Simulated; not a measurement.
Input

```yaml
crystal:
  lattice:
    - [3.9904128071, 0.0, 0.0]
    - [-1.9952064035, 3.4557988625, 0.0]
    - [0.0, 0.0, 13.0528622604]
  atoms:
    - { symbol: Sr, position: [0.0, 0.0, 1.0] }
    - { symbol: Sr, position: [0.0, 0.0, 0.5] }
    - { symbol: Sr, position: [0.3333333333, 0.6666666667, 0.25] }
    - { symbol: Sr, position: [0.6666666667, 0.3333333333, 0.75] }
hamiltonian:
  xc: lda
  pseudopotentials:
    kind: paw
    paw:
      Sr: "pseudopotentials/Sr.paw"
basis:
  ecutwfc: 420
  fft_grid_basis: typed
kpoints:
  mp_grid: { grid: [10, 10, 3], shift: [0, 0, 0] }
magnetization:
  spin_polarized: false
scf:
  occupations: { method: fermi_dirac, width: 0.1 }
  lower_state_search: "off"
output:
  stress: true
```

and its output:

```
Warning: the record states the generating functional pbe (its physics header spells it `PBE`), which answers neither for hamiltonian.xc's functional nor for the lda family's — results may be inconsistent (PPs are generated against a specific XC)
Engine: dft, aarch64-unknown-linux-gnu
Pseudopotentials: kind: paw
Pseudopotential: Sr, paw, valence charge 10, recommended cutoff 420 eV (normal) 
Functional definition: SPW92
  exchange = slater_x
  correlation = pw_c
Crystal: 4 atoms, lattice volume = 180.000 Å³
Basis set: ecut = 420 eV, 3547 PW (Γ)
Bands: 24, of which v1, the nominal top of the filled ones, is band 20 counted from 1 (19 counted from 0)
Symmetry: 24 space group operations
Space group: P63/mmc (ITA 194), of the structure as read, at distance tolerance 5.6e-5 Å
k-points: 28 of 300
Non-local potential: Sr, projectors of the file, l = 0: 3, l = 1: 2, l = 2: 2
PAW form: soft (Blöchl's): semilocal exchange-correlation on the pseudo side does not see the compensation charge
PAW frozen core: Sr, regenerated for the run's functional, and the local potential with it (the file was generated under x = pbe(κ = 0.804, μ = 0.2195149727645171), c = pbe(β = 0.06672455060314922))
PAW one-centre angular grid: Sr, 110 points (default); XC on 64 Gauss nodes
Initial density: superposition of atomic densities (neutral atoms: chi_scale 0, normalization atom), corrected by the library's trained network
Initial wavefunctions: pseudopotential atomic-orbital guess
Functional: x = slater, c = lda
SCF iter   1: F=—  HF=-13777.279349 eV  |F-HF|=—  |Δ(HF+E_count)|=         —  Δρ=3.83e-3  dr2=9.21e-3  ethr=1.77e-3  ⟨swp⟩=9.0  Hψ=7960  notcnv=0
automatic band count: the SCF goes on with 28 bands, as 24 were too few: the levels above may hold too much charge
SCF iter   2: F=—  HF=-13777.278434 eV  |F-HF|=—  |Δ(HF+E_count)|=   9.15e-4  Δρ=1.86e-3  dr2=2.73e-3  ethr=2.30e-5  ⟨swp⟩=2.4  Hψ=1437  notcnv=0
SCF iter   3: F=—  HF=-13777.278589 eV  |F-HF|=—  |Δ(HF+E_count)|=   1.55e-4  Δρ=3.07e-4  dr2=1.73e-4  ethr=6.81e-6  ⟨swp⟩=2.2  Hψ=1329  notcnv=0
SCF iter   4: F=—  HF=-13777.278595 eV  |F-HF|=—  |Δ(HF+E_count)|=   5.98e-6  Δρ=5.57e-5  dr2=9.50e-6  ethr=4.33e-7  ⟨swp⟩=2.0  Hψ=906  notcnv=0
SCF iter   5: F=—  HF=-13777.278593 eV  |F-HF|=—  |Δ(HF+E_count)|=   2.74e-6  Δρ=3.18e-5  dr2=1.21e-6  ethr=2.37e-8  ⟨swp⟩=2.0  Hψ=969  notcnv=0
SCF iter   6: F=-13777.278592 eV  HF=-13777.278592 eV  |F-HF|=4.66e-8  |Δ(HF+E_count)|=   2.24e-7  Δρ=8.12e-6  dr2=8.74e-8  ethr=2.50e-10  ⟨swp⟩=3.9  Hψ=3416  notcnv=0
SCF 1 converged in 6 iterations: F = -13777.278592 eV  dr2 = 8.74e-8
SCF converged after 6 iterations
Free energy (F): -13777.278592 eV
Harris-Foulkes:  -13777.278592 eV  (|F-HF|=4.66e-8)
Internal energy: -13777.120232 eV  (E = F + TS)
E sigma→0 (E₀):  -13777.199412 eV
Entropy (-TS):   -0.158360 eV (-39.590 meV/atom)
Fermi energy:    6.343134 eV
--- Per-component energies (eV) ---
  E_band       = -480.701037
  E_kinetic    = 973.590336
  E_local      = -2876.061822  (includes V_loc(G=0)·N_el)
  E_nonlocal   = 828.667103
  E_hartree    = 703.056353
  E_xc         = -680.196475
  E_vxc        = -639.233501  (∫ρ·V_xc dr)
  E_paw        = -10388.826539  (= ΣΔE_a)
  E_vpaw       = -173.763825  (= ΣTr[D̂ρ^β])
  E_aug_tail   = -0.000007  (compensation charges beyond the density's cutoff)
  E_ewald      = -2338.525724
  E_core_change = 1.176542  (= ΣΔE_core)
  E_smearing   = -0.158360  (= −TS)
  E_closure    = -0.000000  (closes the sum)
  Σ components = -13777.278592   (vs F -13777.278592, Δ=0.00e0)
--- Stress (GPa, compression-positive) ---
        1.225406      -0.000000      -0.000000
       -0.000000       1.225406      -0.000000
       -0.000000      -0.000000       1.274627
  P = ⅓ Tr σ = 1.2418 GPa (12.418 kbar)
```

Time and hardware: the run behind this (4 atoms in its input) took 3.6 s on 2 threads (processor not recorded). The program was a development build.
